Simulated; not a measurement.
input.yaml

```yaml
crystal:
  lattice:
    - [2.4335235321, 0.0, 0.0]
    - [-1.2167617661, 2.1074931995, 0.0]
    - [0.0, 0.0, 8.5469102788]
  atoms:
    - { symbol: Cr, position: [0.0, 1.0, 1.0] }
    - { symbol: Cr, position: [0.0, 0.0, 0.5] }
    - { symbol: Cr, position: [0.3333333333, 0.6666666667, 0.25] }
    - { symbol: Cr, position: [0.6666666667, 0.3333333333, 0.75] }
hamiltonian:
  xc: pbe
  pseudopotentials:
    kind: paw
    paw:
      Cr: "pseudopotentials/Cr.paw"
basis:
  ecutwfc: 420
  fft_grid_basis: typed
kpoints:
  mp_grid: { grid: [16, 16, 4], shift: [0, 0, 0] }
magnetization:
  spin_polarized: false
scf:
  occupations: { method: fermi_dirac, width: 0.1 }
  lower_state_search: "off"
output:
  stress: true
```

Output

```
Engine: dft, x86_64-unknown-linux-gnu
Pseudopotentials: kind: paw
Pseudopotential: Cr, paw, valence charge 14, recommended cutoff 420 eV (normal) 
Functional definition: PBE
  parameter kappa = 0.804
  parameter beta = 0.06672455060314922
  exchange = pbe_x(kappa = kappa, mu = beta*pi^2/3)
  correlation = pbe_c(beta = beta)
Crystal: 4 atoms, lattice volume = 43.834 Å³
Basis set: ecut = 420 eV, 827 PW (Γ)
Bands: 34, of which v1, the nominal top of the filled ones, is band 28 counted from 1 (27 counted from 0)
Symmetry: 24 space group operations
Space group: P63/mmc (ITA 194), of the structure as read, at distance tolerance 3.5e-5 Å
k-points: 90 of 1024
Non-local potential: Cr, projectors of the file, l = 0: 3, l = 1: 2, l = 2: 3, l = 3: 1
PAW form: soft (Blöchl's): semilocal exchange-correlation on the pseudo side does not see the compensation charge
PAW one-centre angular grid: Cr, 590 points (default); XC on 64 Gauss nodes
Initial density: superposition of atomic densities (neutral atoms: chi_scale 0, normalization atom), corrected by the library's trained network
Initial wavefunctions: pseudopotential atomic-orbital guess
Functional: x = pbe(κ = 0.804, μ = 0.2195149727645171), c = pbe(β = 0.06672455060314922)
SCF iter   1: F=—  HF=-13509.215489 eV  |F-HF|=—  |Δ(HF+E_count)|=         —  Δρ=7.50e-3  dr2=1.94e-2  ethr=1.77e-3  ⟨swp⟩=4.6  Hψ=19610  notcnv=0
automatic band count: the SCF goes on with 40 bands, as 34 were too few: the levels above may hold too much charge
SCF iter   2: F=—  HF=-13509.213531 eV  |F-HF|=—  |Δ(HF+E_count)|=   1.96e-3  Δρ=3.94e-3  dr2=6.13e-3  ethr=3.47e-5  ⟨swp⟩=1.0  Hψ=4322  notcnv=0
SCF iter   3: F=—  HF=-13509.212920 eV  |F-HF|=—  |Δ(HF+E_count)|=   6.11e-4  Δρ=5.95e-4  dr2=1.67e-4  ethr=1.09e-5  ⟨swp⟩=2.0  Hψ=4364  notcnv=0
SCF iter   4: F=—  HF=-13509.212909 eV  |F-HF|=—  |Δ(HF+E_count)|=   1.05e-5  Δρ=1.47e-4  dr2=6.29e-6  ethr=2.97e-7  ⟨swp⟩=2.0  Hψ=4681  notcnv=0
SCF iter   5: F=—  HF=-13509.212890 eV  |F-HF|=—  |Δ(HF+E_count)|=   1.93e-5  Δρ=4.67e-5  dr2=5.68e-7  ethr=1.12e-8  ⟨swp⟩=2.9  Hψ=6764  notcnv=0
SCF iter   6: F=-13509.212890 eV  HF=-13509.212890 eV  |F-HF|=2.02e-8  |Δ(HF+E_count)|=   9.02e-8  Δρ=1.02e-5  dr2=2.52e-8  ethr=1.79e-10  ⟨swp⟩=4.0  Hψ=10341  notcnv=0
SCF 1 converged in 6 iterations: F = -13509.212890 eV  dr2 = 2.52e-8
SCF converged after 6 iterations
Free energy (F): -13509.212890 eV
Harris-Foulkes:  -13509.212890 eV  (|F-HF|=2.02e-8)
Internal energy: -13509.017174 eV  (E = F + TS)
E sigma→0 (E₀):  -13509.115032 eV
Entropy (-TS):   -0.195716 eV (-48.929 meV/atom)
Fermi energy:    20.473767 eV
--- Per-component energies (eV) ---
  E_band       = -503.906407
  E_kinetic    = 1383.907457
  E_local      = -4539.196825  (includes V_loc(G=0)·N_el)
  E_nonlocal   = 319.587412
  E_hartree    = 2007.269185
  E_xc         = -563.120515
  E_vxc        = -718.770527  (∫ρ·V_xc dr)
  E_paw        = -4783.404969  (= ΣΔE_a)
  E_vpaw       = -963.973485  (= ΣTr[D̂ρ^β])
  E_aug_tail   = 0.001379  (compensation charges beyond the density's cutoff)
  E_ewald      = -7334.060296
  E_smearing   = -0.195716  (= −TS)
  E_closure    = 0.000000  (closes the sum)
  Σ components = -13509.212890   (vs F -13509.212890, Δ=0.00e0)
--- Stress (GPa, compression-positive) ---
       24.074073       0.000000       0.000000
        0.000000      24.074073      -0.000000
        0.000000      -0.000000      21.964191
  P = ⅓ Tr σ = 23.3708 GPa (233.708 kbar)
```

Timing: the PBE equation of state behind this (4 atoms in its input) needed 12 s of wall time on one thread (processor not recorded). The program was a development build.
